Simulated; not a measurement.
input.yaml

```yaml
crystal:
  lattice:
    - [-1.3984527048, 1.3984527048, 1.3984527048]
    - [1.3984527048, -1.3984527048, 1.3984527048]
    - [1.3984527048, 1.3984527048, -1.3984527048]
  atoms:
    - { symbol: Ni, position: [0.0, 0.0, 0.0], spin: 0.8 }
hamiltonian:
  xc: r2scan
  pseudopotentials:
    kind: paw
    paw:
      Ni: "pseudopotentials/Ni.paw"
basis:
  ecutwfc: 500
  fft_grid_basis: typed
kpoints:
  mp_grid: { grid: [16, 16, 16], shift: [0, 0, 0] }
magnetization:
  spin_polarized: true
scf:
  occupations: { method: fermi_dirac, width: 0.05 }
relax:
  max_steps: 60
  f_tol: 0.01
  cell: {}
```

Output

```
Engine: dft, x86_64-unknown-linux-gnu
Pseudopotentials: kind: paw
Pseudopotential: Ni, paw, valence charge 18, recommended cutoff 500 eV (meta_gga) 
Functional definition: r2SCAN
  parameter k0 = 0.174
  parameter k1 = 0.065
  parameter a1 = 4.9479
  exchange = r2scan_x(k0 = k0, k1 = k1, a1 = a1)
  correlation = r2scan_c
Crystal: 1 atoms, lattice volume = 10.940 Å³
Basis set: ecut = 500 eV, 321 PW (Γ), exchange–correlation on 72×72×72 points (64 copies of the dense FFT grid, shifted against one another)
Bands: 14, of which v1, the nominal top of the filled ones, is band 9 counted from 1 (8 counted from 0)
Symmetry: 48 space group operations
Space group: Im-3m (ITA 229), of the structure as read, at distance tolerance 2.2e-5 Å
Magnetic group: BNS 229.140 (UNI 1642), of the structure as read, at distance tolerance 2.2e-5 Å
k-points: 145 of 4096
Non-local potential: Ni, projectors of the file, l = 0: 3, l = 1: 2, l = 2: 3, l = 3: 1
PAW form: soft (Blöchl's): semilocal exchange-correlation on the pseudo side does not see the compensation charge
PAW frozen core: Ni, regenerated for the run's functional (the file was generated under x = pbe(κ = 0.804, μ = 0.2195149727645171), c = pbe(β = 0.06672455060314922))
PAW one-centre angular grid: Ni, 590 points (default); XC on 160 Gauss nodes
Initial density: superposition of atomic densities (chi_scale 0.1, normalization cell)
Starting moments: Σ|m| = 0.8 μB on 1 of 1 site
Initial wavefunctions: pseudopotential atomic-orbital guess
Functional: x = r2scan, c = r2scan; τ floored in thin density (d = 2e-4 eV/Å³)
iter 1 solved again at ethr=1.53e-3 eV; its pass at ethr=3.10e-3 eV (dr2=2.76e-1 eV) is discarded
SCF iter   1: F=—  HF=-5844.230175 eV  |F-HF|=—  |Δ(HF+E_count)|=         —  Δρ=4.95e-2 (↑1.43e-2 ↓4.95e-2)  dr2=1.43e-1  dr2_τ=4.38e-3  dr2_m=8.58e-2  M=0.825 μB ∫|m|=0.883 μB  β_m=1.00  ethr=1.53e-3  ⟨swp⟩=3.6  Hψ=31349  notcnv=0  defer=1
Mixer restart at iter 1: flushing history
SCF iter   2: F=—  HF=-5844.219786 eV  |F-HF|=—  |Δ(HF+E_count)|=         —  Δρ=2.04e-2 (↑2.04e-2 ↓1.52e-2)  dr2=5.34e-2  dr2_τ=3.37e-4  dr2_m=1.65e-3  M=0.807 μB ∫|m|=0.913 μB  β_m=1.00  ethr=7.95e-4  ⟨swp⟩=4.3  Hψ=10212  notcnv=0  defer=27
Mixer restart at iter 2: flushing history
...
SCF iter  12: F=—  HF=-5845.173586 eV  |F-HF|=—  |Δ(HF+E_count)|=  2.64e-10  Δρ=5.66e-8 (↑2.59e-8 ↓5.66e-8)  dr2=3.97e-13  dr2_τ=3.87e-15  dr2_m=3.21e-14  M=0.599 μB ∫|m|=0.727 μB  β_m=1.00  ethr=1.00e-12  ⟨swp⟩=2.2  Hψ=5046  notcnv=0  κ⁻¹=3.1e-7(r=8)
SCF iter  13: F=—  HF=-5845.173586 eV  |F-HF|=—  |Δ(HF+E_count)|=  6.18e-11  Δρ=6.86e-8 (↑6.86e-8 ↓5.99e-8)  dr2=1.81e-14  dr2_τ=8.40e-16  dr2_m=3.87e-13  M=0.599 μB ∫|m|=0.727 μB  β_m=1.00  ethr=1.00e-12  ⟨swp⟩=1.0  Hψ=4060  notcnv=0  κ⁻¹=6.4e-7(r=8)
SCF iter  14: F=-5845.173586 eV  HF=-5845.173586 eV  |F-HF|=9.09e-13  |Δ(HF+E_count)|=  1.82e-12  Δρ=1.12e-8 (↑9.90e-9 ↓1.12e-8)  dr2=2.47e-15  dr2_τ=3.10e-16  dr2_m=9.04e-15  M=0.599 μB ∫|m|=0.727 μB  ethr=1.00e-12  ⟨swp⟩=3.9  Hψ=15928  notcnv=0
SCF 5 converged in 14 iterations: F = -5845.173586 eV  dr2 = 2.47e-15
relax step   5: F+E_penalty+E_count = -5845.17358633 eV  Δ(F+E_penalty+E_count) = +3.984e-4 eV  max|allowed force component| = 0.000e0 eV/Å  Δτ_max = 0.0000 Å  P = -0.044 GPa  Ω = 10.568 Å³  stress off target by 4.41e-2 GPa  SCF on the basis re-selected at this cell (its energy is not comparable with the rows above)  (14 SCF iters)
basis re-selected at this cell: Δ(F+E_penalty+E_count) = +3.984e-4 eV, ΔP = -0.047 GPa vs the last step (what re-selecting the basis moved, of the pressure what is left beyond the Pulay correction that the steps carried, after the strain that the cell walked since its last selection, with what the two solves' SCF thresholds leave and, on support functions, any second-order correction that the steps lacked; it is no measure of the basis error at this ecutwfc). This SCF's stress stands 4.41e-2 GPa from its target on what of the cell is left free (relax.cell.stress_tol is 5.00e-2 GPa) and its largest allowed force component is 0.00e0 eV/Å (relax.f_tol is 1.00e-2 eV/Å): within both
SCF converged after 14 iterations
Stability not checked: this state was not tested for a lower state beside it, because the mixer in use, unlike msr1, does not test its closes by its own steps (another_mixer; see scf.mixing.algorithm and scf.lower_state_search)
Magnetization: 0.5993 μB (9.2996 up, 8.7004 down)
Absolute magnetization: 0.7282 μB (∫|ρ↑−ρ↓|, with the PAW one-centre terms)
Spin contamination: 0.0143 ħ² per cell (⟨S²⟩ above its minimum at these occupations)
Per-site moments (μB) at R_I (Å): [(0.6554662372152915, 0.9877118022362843)]
Free energy (F): -5845.173586 eV
Harris-Foulkes:  -5845.173586 eV  (|F-HF|=9.09e-13)
Internal energy: -5845.163432 eV  (E = F + TS)
E sigma→0 (E₀):  -5845.168509 eV
Entropy (-TS):   -0.010155 eV (-10.155 meV/atom)
Fermi energy:    18.550403 eV
--- Per-component energies (eV) ---
  E_band       = -297.658504
  E_kinetic    = 282.705688
  E_local      = -3398.246812  (includes V_loc(G=0)·N_el)
  E_nonlocal   = 641.672368
  E_hartree    = 1423.434468
  E_xc         = -78.771700
  E_vxc        = -116.924953  (∫ρ·V_xc dr)
  E_paw        = -1645.214393  (= ΣΔE_a)
  E_vpaw       = -562.391690  (= ΣTr[D̂ρ^β])
  E_aug_tail   = 0.000243  (compensation charges beyond the density's cutoff)
  E_vtau       = 8.657714  (kinetic-family band-sum trace: ∫τ·v_τ [+ j·A + Jᵃ·Aᵃ] dr)
  E_ewald      = -3070.443225
  E_core_change = -0.300069  (= ΣΔE_core)
  E_smearing   = -0.010155  (= −TS)
  E_closure    = 0.000000  (closes the sum)
  Σ components = -5845.173586   (vs F -5845.173586, Δ=0.00e0)
--- Forces (eV/Å), atoms counted from 1 ---
  atom   1  Ni    -0.00000000    -0.00000000     0.00000000
  max |Σ_I F_I| component: 1.31e-31 eV/Å
--- Stress (GPa, compression-positive) ---
       -0.044114      -0.000000       0.000000
        0.000000      -0.044114       0.000000
       -0.000000      -0.000000      -0.044114
  P = ⅓ Tr σ = -0.0441 GPa (-0.441 kbar)
--- Relaxed structure (4 steps of the walk, 4 accepted, 1 SCFs on fresh bases) ---
  F+E_penalty+E_count = -5845.17358633 eV   max|allowed force component| = 0.000e0 eV/Å   (the final SCF, on the basis selected at the relaxed cell)
  cell:  # Å, volume = 10.5681 Å³
    - [-1.3824379997645797, 1.3824379997645797, 1.3824379997645797]
    - [1.3824379997645797, -1.3824379997645797, 1.3824379997645797]
    - [1.3824379997645797, 1.3824379997645797, -1.3824379997645797]
  atoms:
    - { symbol: Ni, position: [0.0, 0.0, 0.0] }
```

Command:

```sh
dft run input.yaml --threads 1 --pin off --max-ram 3584MiB --backend cpu --events-out ev --progress --plain --runs-dir out
```

On 1 thread of Intel(R) Xeon(R) Platinum 8259CL CPU @ 2.50GHz (Skylake/Cascade Lake) (shared host) this took about 73 s of wall time and 72 s of CPU time.
